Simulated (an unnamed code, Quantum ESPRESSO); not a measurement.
# Band line-up of the BeTe/ZnSe(110) superlattice, 5 + 5 layers, a = 5.586 Å, part 5 of 7

Wanted: the band alignment of the BeTe/ZnSe(110) superlattice, 5 + 5 layers, a = 5.586 Å.

Quantum ESPRESSO 7.5; plane-wave DFT, LDA, GBRV ultrasoft pseudopotentials; cross-check by the unnamed code with PAW datasets.

So far. Step 3 (SCF with pw.x of bulk BeTe): The run needed 7 iterations to bring the estimated error under 1e-07 Ry.

### 11. Self-consistent run of the superlattice

The superlattice gives the step of the mean potential between the two crystals; (110) layers are neutral, so no field builds up.

System of this step: BeTe/ZnSe(110) superlattice, 5 + 5 layers, a = 5.586 Å. The cell holds 20 atoms: 5 Be, 5 Te, 5 Zn and 5 Se. Its edges and angles: a = 5.586 Å, b = 3.950 Å, c = 19.749 Å, α = 90.0°, β = 90.0°, γ = 90.0°. Regions: BeTe, 10 atoms (5 Be and 5 Te); ZnSe, 10 atoms (5 Zn and 5 Se). The structure's axis is c.

ab.in reads:

```
&control
  prefix = 'ab'
  outdir = './out'
  pseudo_dir = './pseudo'
  calculation = 'scf'
  tprnfor = .true.
/
&system
  ibrav = 0
  nat = 20
  ntyp = 4
  ecutwfc = 40
  ecutrho = 200
  occupations = 'smearing'
  smearing = 'fd'
  degauss = 0.002
/
&electrons
  conv_thr = 1e-07
  mixing_beta = 0.5
  electron_maxstep = 120
/
ATOMIC_SPECIES
  Be  9.0122  be_lda_v1.4.uspp.F.UPF
  Te  127.6000  te_lda_v1.uspp.F.UPF
  Zn  65.3800  zn_lda_v1.uspp.F.UPF
  Se  78.9710  se_lda_v1.uspp.F.UPF
CELL_PARAMETERS angstrom
  5.58600000000000 0.00000000000000 0.00000000000000
  0.00000000000000 3.94989847970000 0.00000000000000
  0.00000000000000 0.00000000000000 19.74949239850000
ATOMIC_POSITIONS crystal
  Be  0.000000000000 0.000000000000 0.000000000000
  Te  0.250000000000 0.500000000000 0.000000000000
  Be  0.500000000000 0.500000000000 0.100000000000
  Te  0.750000000000 0.000000000000 0.100000000000
  Be  0.000000000000 0.000000000000 0.200000000000
  Te  0.250000000000 0.500000000000 0.200000000000
  Be  0.500000000000 0.500000000000 0.300000000000
  Te  0.750000000000 0.000000000000 0.300000000000
  Be  0.000000000000 0.000000000000 0.400000000000
  Te  0.250000000000 0.500000000000 0.400000000000
  Zn  0.500000000000 0.500000000000 0.500000000000
  Se  0.750000000000 0.000000000000 0.500000000000
  Zn  0.000000000000 0.000000000000 0.600000000000
  Se  0.250000000000 0.500000000000 0.600000000000
  Zn  0.500000000000 0.500000000000 0.700000000000
  Se  0.750000000000 0.000000000000 0.700000000000
  Zn  0.000000000000 0.000000000000 0.800000000000
  Se  0.250000000000 0.500000000000 0.800000000000
  Zn  0.500000000000 0.500000000000 0.900000000000
  Se  0.750000000000 0.000000000000 0.900000000000
K_POINTS automatic
  6 8 1 0 0 0
```

On the command line:

```bash
OMP_NUM_THREADS=1 mpirun -n 4 pw.x -nk 2 -in ab.in > ab.out
```

Log:

```text
[banner, memory and clock lines left out]
Program PWSCF v.7.5 starts

          URL

     Message from routine setup:
     using ibrav=0 with symmetry is DISCOURAGED, use correct ibrav instead

     bravais-lattice index     =            0
     lattice parameter (alat)  =      10.5560  a.u.
     unit-cell volume          =    2940.6234 (a.u.)^3
     number of atoms/cell      =           20
     number of atomic types    =            4
     number of electrons       =       180.00
     number of Kohn-Sham states=          108
     kinetic-energy cutoff     =      40.0000  Ry
     charge density cutoff     =     200.0000  Ry
     scf convergence threshold =      1.0E-07
     mixing beta               =       0.5000
     number of iterations used =            8  plain     mixing
     Exchange-correlation= SLA  PZ   NOGX NOGC
                           (   1   1   0   0   0   0   0)

     celldm(1)=  10.556010  celldm(2)=   0.000000  celldm(3)=   0.000000
     celldm(4)=   0.000000  celldm(5)=   0.000000  celldm(6)=   0.000000

     crystal axes: (cart. coord. in units of alat)
               a(1) = (   1.000000   0.000000   0.000000 )
               a(2) = (   0.000000   0.707107   0.000000 )
               a(3) = (   0.000000   0.000000   3.535534 )

     reciprocal axes: (cart. coord. in units 2 pi/alat)
               b(1) = (  1.000000  0.000000  0.000000 )
               b(2) = (  0.000000  1.414214  0.000000 )
               b(3) = (  0.000000  0.000000  0.282843 )

     PseudoPot. # 1 for Be read from file:
     ./pseudo/be_lda_v1.4.uspp.F.UPF
     Pseudo is Ultrasoft, Zval =  4.0
     Generated by new atomic code, or converted to UPF format
     Using radial grid of  769 points,  6 beta functions with:
                l(1) =   0
                l(2) =   0
                l(3) =   0
                l(4) =   1
                l(5) =   1
                l(6) =   2
     Q(r) pseudized with 10 coefficients,  rinner =    1.000   1.000   1.000
                                                       1.000   1.000

     PseudoPot. # 2 for Te read from file:
     ./pseudo/te_lda_v1.uspp.F.UPF
     Pseudo is Ultrasoft + core correction, Zval =  6.0
     Generated by new atomic code, or converted to UPF format
     Using radial grid of  891 points,  5 beta functions with:
                l(1) =   0
                l(2) =   0
                l(3) =   1
                l(4) =   1
                l(5) =   2
     Q(r) pseudized with  6 coefficients,  rinner =    1.800   1.800   1.800
                                                       1.800   1.800

     PseudoPot. # 3 for Zn read from file:
     ./pseudo/zn_lda_v1.uspp.F.UPF
     Pseudo is Ultrasoft, Zval = 20.0
     Generated by new atomic code, or converted to UPF format
     Using radial grid of  943 points,  6 beta functions with:
                l(1) =   0
                l(2) =   0
                l(3) =   1
                l(4) =   1
                l(5) =   2
                l(6) =   2
     Q(r) pseudized with  8 coefficients,  rinner =    1.100   1.100   1.100
                                                       1.100   1.100

     PseudoPot. # 4 for Se read from file:
     ./pseudo/se_lda_v1.uspp.F.UPF
     Pseudo is Ultrasoft + core correction, Zval =  6.0
     Generated by new atomic code, or converted to UPF format
     Using radial grid of  877 points,  6 beta functions with:
                l(1) =   0
                l(2) =   0
                l(3) =   1
                l(4) =   1
                l(5) =   2
                l(6) =   2
     Q(r) pseudized with  8 coefficients,  rinner =    1.300   1.300   1.300
                                                       1.300   1.300

     atomic species   valence    mass     pseudopotential
     Be                4.00     9.01220     Be( 1.00)
     Te                6.00   127.60000     Te( 1.00)
     Zn               20.00    65.38000     Zn( 1.00)
     Se                6.00    78.97100     Se( 1.00)

      2 Sym. Ops. (no inversion) found

   Cartesian axes

     site n.     atom                  positions (alat units)
         1        Be     tau(   1) = (   0.0000000   0.0000000   0.0000000  )
         2        Te     tau(   2) = (   0.2500000   0.3535534   0.0000000  )
         3        Be     tau(   3) = (   0.5000000   0.3535534   0.3535534  )
         4        Te     tau(   4) = (   0.7500000   0.0000000   0.3535534  )
         5        Be     tau(   5) = (   0.0000000   0.0000000   0.7071068  )
         6        Te     tau(   6) = (   0.2500000   0.3535534   0.7071068  )
         7        Be     tau(   7) = (   0.5000000   0.3535534   1.0606602  )
         8        Te     tau(   8) = (   0.7500000   0.0000000   1.0606602  )
         9        Be     tau(   9) = (   0.0000000   0.0000000   1.4142136  )
        10        Te     tau(  10) = (   0.2500000   0.3535534   1.4142136  )
        11        Zn     tau(  11) = (   0.5000000   0.3535534   1.7677670  )
        12        Se     tau(  12) = (   0.7500000   0.0000000   1.7677670  )
        13        Zn     tau(  13) = (   0.0000000   0.0000000   2.1213203  )
        14        Se     tau(  14) = (   0.2500000   0.3535534   2.1213203  )
        15        Zn     tau(  15) = (   0.5000000   0.3535534   2.4748737  )
        16        Se     tau(  16) = (   0.7500000   0.0000000   2.4748737  )
        17        Zn     tau(  17) = (   0.0000000   0.0000000   2.8284271  )
        18        Se     tau(  18) = (   0.2500000   0.3535534   2.8284271  )
        19        Zn     tau(  19) = (   0.5000000   0.3535534   3.1819805  )
        20        Se     tau(  20) = (   0.7500000   0.0000000   3.1819805  )

     number of k points=    20  Fermi-Dirac smearing, width (Ry)=  0.0020
                       cart. coord. in units 2pi/alat
        k(    1) = (   0.0000000   0.0000000   0.0000000), wk =   0.0416667
        k(    2) = (   0.0000000   0.1767767   0.0000000), wk =   0.0833333
        k(    3) = (   0.0000000   0.3535534   0.0000000), wk =   0.0833333
        k(    4) = (   0.0000000   0.5303301   0.0000000), wk =   0.0833333
        k(    5) = (   0.0000000  -0.7071068   0.0000000), wk =   0.0416667
        k(    6) = (   0.1666667   0.0000000   0.0000000), wk =   0.0833333
        k(    7) = (   0.1666667   0.1767767   0.0000000), wk =   0.1666667
        k(    8) = (   0.1666667   0.3535534   0.0000000), wk =   0.1666667
        k(    9) = (   0.1666667   0.5303301   0.0000000), wk =   0.1666667
        k(   10) = (   0.1666667  -0.7071068   0.0000000), wk =   0.0833333
        k(   11) = (   0.3333333   0.0000000   0.0000000), wk =   0.0833333
[...]
3.6135   3.6470   4.3692   4.3720   4.4271   4.4769   4.5346   4.6030
     4.9109   5.0874   8.9945   9.1297   9.4290   9.4591   9.5230   9.5234
     9.5601   9.8499   9.8748   9.9196  10.8698  10.9409  10.9514  11.0758
    11.1059  11.2943  11.3126  11.3158

          k =-0.5000 0.0000 0.0000 ( 12610 PWs)   bands (ev):

  -118.7802-118.7789-118.5950-118.5942-118.5857 -92.6720 -92.6708 -92.4938
   -92.4890 -92.4882 -73.4330 -73.4318 -73.3996 -73.3987 -73.3983 -73.3975
   -73.2274 -73.2269 -73.2267 -73.2261 -73.2253 -73.2246 -73.2182 -73.2170
   -73.2166  -7.0394  -7.0304  -6.8762  -6.8611  -6.7750  -5.6128  -5.4748
    -5.4716  -5.1749  -5.1636  -0.9291  -0.9022  -0.8844  -0.8832  -0.8694
    -0.8521  -0.8049  -0.7765  -0.7761  -0.7614  -0.7505  -0.7302  -0.7176
    -0.6397  -0.6235  -0.6061  -0.6048  -0.5185  -0.5022  -0.4599  -0.4373
    -0.4255  -0.4241  -0.4214  -0.4109   0.5177   0.6298   0.7238   0.7860
     1.9363   2.0431   2.0962   2.1860   2.9705   3.1699   4.4043   4.4461
     4.4600   4.4690   4.4735   4.6019   4.6172   4.6210   4.6230   4.6676
     4.6812   4.6937   4.8678   4.8749   4.9187   4.9330   4.9579   4.9734
     4.9981   5.0022   8.5791   8.7565   8.8681   8.9092   8.9911   9.3293
     9.5454   9.6447   9.7130   9.7386  10.2334  10.2880  10.7066  10.7252
    10.9317  10.9368  10.9949  11.1109

          k =-0.5000 0.1768 0.0000 ( 12598 PWs)   bands (ev):

  -118.7802-118.7789-118.5950-118.5942-118.5857 -92.6720 -92.6708 -92.4938
   -92.4889 -92.4882 -73.4330 -73.4318 -73.3996 -73.3987 -73.3984 -73.3975
   -73.2274 -73.2269 -73.2267 -73.2262 -73.2253 -73.2246 -73.2182 -73.2170
   -73.2166  -6.9935  -6.9846  -6.8313  -6.8165  -6.7311  -5.5403  -5.4061
    -5.3973  -5.1062  -5.0929  -0.9115  -0.8954  -0.8692  -0.8660  -0.8525
    -0.8387  -0.7956  -0.7652  -0.7599  -0.7550  -0.7487  -0.7261  -0.7139
    -0.6358  -0.6334  -0.6107  -0.6033  -0.5051  -0.4902  -0.4623  -0.4455
    -0.4332  -0.4189  -0.4051  -0.4049   0.6137   0.7283   0.8127   0.8862
     1.9100   2.0201   2.0645   2.1841   2.5628   2.7169   3.7320   3.7444
     3.7887   3.7925   4.1361   4.1435   4.1717   4.1744   4.4895   4.4958
     4.5056   4.6307   4.8741   4.8855   4.9412   4.9468   4.9919   5.0104
     5.0770   5.0949   9.0928   9.2996   9.3071   9.3912   9.3987   9.8377
    10.0383  10.1846  10.2078  10.3729  10.5839  10.6507  10.6732  10.7415
    10.7953  10.9737  11.0771  11.1868

          k =-0.5000 0.3536 0.0000 ( 12578 PWs)   bands (ev):

  -118.7802-118.7789-118.5950-118.5942-118.5857 -92.6720 -92.6708 -92.4938
   -92.4889 -92.4881 -73.4330 -73.4318 -73.3996 -73.3987 -73.3984 -73.3975
   -73.2274 -73.2269 -73.2267 -73.2262 -73.2253 -73.2246 -73.2183 -73.2170
   -73.2166  -6.8784  -6.8689  -6.7202  -6.7029  -6.6209  -5.3502  -5.2270
    -5.2017  -4.9269  -4.9083  -0.8800  -0.8718  -0.8403  -0.8359  -0.8076
    -0.7981  -0.7630  -0.7625  -0.7414  -0.7313  -0.7224  -0.7086  -0.6821
    -0.6341  -0.6160  -0.5843  -0.5813  -0.4926  -0.4831  -0.4543  -0.4526
    -0.4273  -0.4223  -0.3696  -0.3600   0.8368   0.9606   1.0327   1.1588
     1.6120   1.6175   1.6637   1.7295   1.7846   1.8650   2.9590   2.9749
     3.0736   3.0981   3.2900   3.2906   3.3480   3.3573   4.4036   4.4146
     4.5114   4.5126   4.6098   4.6609   4.6734   4.8153   4.9764   4.9815
     5.0860   5.0869   9.3373   9.4456   9.8062   9.8066   9.9414  10.0491
    10.0675  10.1852  10.2556  10.3829  10.7788  10.8595  10.9797  11.1080
    11.4810  11.5129  11.6169  11.7118

          k =-0.5000 0.5303 0.0000 ( 12508 PWs)   bands (ev):

  -118.7801-118.7789-118.5950-118.5942-118.5857 -92.6719 -92.6707 -92.4937
   -92.4889 -92.4881 -73.4330 -73.4318 -73.3997 -73.3987 -73.3984 -73.3975
   -73.2274 -73.2270 -73.2267 -73.2262 -73.2253 -73.2246 -73.2183 -73.2170
   -73.2166  -6.7561  -6.7456  -6.6040  -6.5803  -6.5039  -5.1334  -5.0242
    -4.9768  -4.7238  -4.6985  -0.8551  -0.8457  -0.8140  -0.8113  -0.7867
    -0.7851  -0.7422  -0.7325  -0.7132  -0.7126  -0.6960  -0.6933  -0.6254
    -0.6071  -0.5212  -0.5122  -0.5010  -0.4722  -0.4555  -0.4534  -0.4371
    -0.4180  -0.4020  -0.2767  -0.2711   0.7225   0.8262   0.8474   0.9779
     0.9906   1.0216   1.0789   1.2855   1.3887   1.4806   2.3138   2.3333
     2.5915   2.6021   3.4057   3.4168   3.4633   3.5013   3.7326   3.7376
     3.8676   3.8781   4.6882   4.7251   4.7615   4.8048   4.8583   4.8680
     4.9281   5.0331   8.9246   9.0421   9.7135   9.8982   9.9503   9.9529
    10.3040  10.3453  10.5093  10.6149  10.9233  10.9512  10.9984  11.1139
    11.3486  11.4279  11.5514  11.7358

          k =-0.5000-0.7071 0.0000 ( 12504 PWs)   bands (ev):

  -118.7801-118.7789-118.5950-118.5942-118.5857 -92.6719 -92.6707 -92.4937
   -92.4889 -92.4881 -73.4330 -73.4318 -73.3997 -73.3987 -73.3985 -73.3975
   -73.2274 -73.2270 -73.2267 -73.2263 -73.2253 -73.2246 -73.2184 -73.2170
   -73.2166  -6.7031  -6.6919  -6.5540  -6.5268  -6.4532  -5.0334  -4.9313
    -4.8721  -4.6305  -4.6019  -0.8489  -0.8400  -0.7978  -0.7961  -0.7901
    -0.7841  -0.7429  -0.7214  -0.6934  -0.6893  -0.6883  -0.6697  -0.6235
    -0.5944  -0.5092  -0.4728  -0.4682  -0.4632  -0.4343  -0.4326  -0.3887
    -0.3702  -0.2617  -0.1947  -0.1848   0.3522   0.4288   0.5466   0.6883
     0.6923   0.7038   0.9712   1.1608   1.3126   1.4352   2.4170   2.4260
     2.5778   2.6239   3.3345   3.3639   3.3822   3.4079   3.6267   3.6545
     3.6969   3.7524   4.4461   4.5223   4.5240   4.5865   4.9254   4.9577
     5.0474   5.1056   8.6676   8.7922   9.8613   9.9818  10.0630  10.1020
    10.4254  10.4788  10.5422  10.7257  10.8892  11.0283  11.0782  11.1141
    11.1409  11.2576  11.2843  11.3888

     the Fermi energy is     6.9184 ev

!    total energy              =   -2795.54070347 Ry
     estimated scf accuracy    <       0.00000010 Ry
     smearing contrib. (-TS)   =      -0.00000000 Ry
     internal energy E=F+TS    =   -2795.54070347 Ry

     The total energy is F=E-TS. E is the sum of the following terms:
     one-electron contribution =   -4077.66079982 Ry
     hartree contribution      =    2064.56080282 Ry
     xc contribution           =    -450.73035806 Ry
     ewald contribution        =    -331.71034840 Ry

     convergence has been achieved in  10 iterations

     Forces acting on atoms (cartesian axes, Ry/au):

     atom    1 type  1   force =    -0.01692937    0.00000000   -0.02341771
     atom    2 type  2   force =    -0.03765704    0.00000000    0.04416841
     atom    3 type  1   force =    -0.00036626    0.00000000    0.00075447
     atom    4 type  2   force =    -0.00161538    0.00000000   -0.00258498
     atom    5 type  1   force =     0.00069019    0.00000000   -0.00012233
     atom    6 type  2   force =     0.00016723    0.00000000   -0.00002661
     atom    7 type  1   force =    -0.00035682    0.00000000   -0.00097389
     atom    8 type  2   force =    -0.00161476    0.00000000    0.00251672
     atom    9 type  1   force =    -0.01691326    0.00000000    0.02326015
     atom   10 type  2   force =    -0.03765709    0.00000000   -0.04427430
     atom   11 type  3   force =     0.02905916    0.00000000    0.04037599
     atom   12 type  4   force =     0.02567767    0.00000000   -0.02534361
     atom   13 type  3   force =     0.00025752    0.00000000   -0.00044781
     atom   14 type  4   force =     0.00154841    0.00000000    0.00299562
     atom   15 type  3   force =    -0.00073776    0.00000000    0.00035565
     atom   16 type  4   force =     0.00011345    0.00000000   -0.00007766
     atom   17 type  3   force =     0.00017194    0.00000000    0.00098630
     atom   18 type  4   force =     0.00154860    0.00000000   -0.00313917
     atom   19 type  3   force =     0.02893742    0.00000000   -0.04022310
     atom   20 type  4   force =     0.02567617    0.00000000    0.02521786

     Total force =     0.126421     Total SCF correction =     0.001573

     XML data file, charge density, pseudopotentials, collected wavefunctions

```

Read from the output:

- free energy: -38035.2689 eV
- Fermi energy: 6.918 eV

The run needed 10 iterations to bring the estimated error under 1e-07 Ry; the largest force on any atom, held or free, is 1.49 eV/Å.

### 12. Electrostatic potential of the superlattice

ab.pot.in reads:

```
&inputpp
  prefix = 'ab'
  outdir = './out'
  filplot = 'ab.pot.dat'
  plot_num = 11
/
```

On the command line:

```bash
OMP_NUM_THREADS=1 mpirun -n 4 pp.x -in ab.pot.in > ab.pot.out
```

Log:

```text
[banner, memory and clock lines left out]
Program POST-PROC v.7.5 starts

          URL

     ./out/ab.save/

     IMPORTANT: XC functional enforced from input :
     Exchange-correlation= PZ
                           (   1   1   0   0   0   0   0)
     Any further DFT definition will be discarded
     Please, verify this is what you really want

     Calling punch_plot, plot_num =  11
     Writing data to file  ab.pot.dat
     Message from routine chdens:
     namelist plot not found or invalid, exiting
```

Electrostatic potential energy in the ca plane at fractional y = 0.000, with atoms of Be and Te and Se and Zn within 0.2 Å of it. With pseudopotentials it is smooth inside the atoms' cores, unlike the true potential.

Ten even steps from '0' (-55 eV) to '9' (79 eV), each cell a mean:
```
33333332222333333322223433333100133333331001
34676333333346763333333321233222333212332223
37999633333379996333343200023333331000233333
48999734444489997344443100013444431000134444
37999534444379995344443200023444432000234444
34675334444346753444444321234444443212344444
43333344444433333444444433344444444333444444
44444444444444444444444444444444444444444444
44444444444444444444444444444444444444444444
44444444444444444444444444444444444444444444
44444444444444444444444444444444444444444444
44444444444444444444444444444444444444444444
44444443333444444433334444444323344444433233
44444433223444444332234444443201234444432012
34444432222344444322223444443100134444431001
```
Columns run along c (16.0 Å, from fractional 0.04 to 0.86 of the cell; values clipped at the 3rd and 97th percentile), rows up along a (5.6 Å). Atoms in or near the plane, at fractional coordinates: Te at (0.10, 0.75), Be at (0.20, 0.00), Te at (0.30, 0.75), Be at (0.40, 0.00), Se at (0.50, 0.75), Zn at (0.60, 0.00), Se at (0.70, 0.75), Zn at (0.80, 0.00).

(Part 5 of 7 ends here.)

[Logs are printed without paths, hosts, clocks, repeated set-up lines and the standing remarks that a program may print on its own settings, such as how far it seeks lower states.]

[Hosts, paths, dates, database ids (printed as entryN), source tags and the programs' standing remarks are cut or masked in the printed files.]

[Maps of the electrostatic potential energy from the unnamed code leave out the sawtooth potential of an applied field or a dipole correction, so their vacuum need not be flat; planar profiles and work functions include it.]
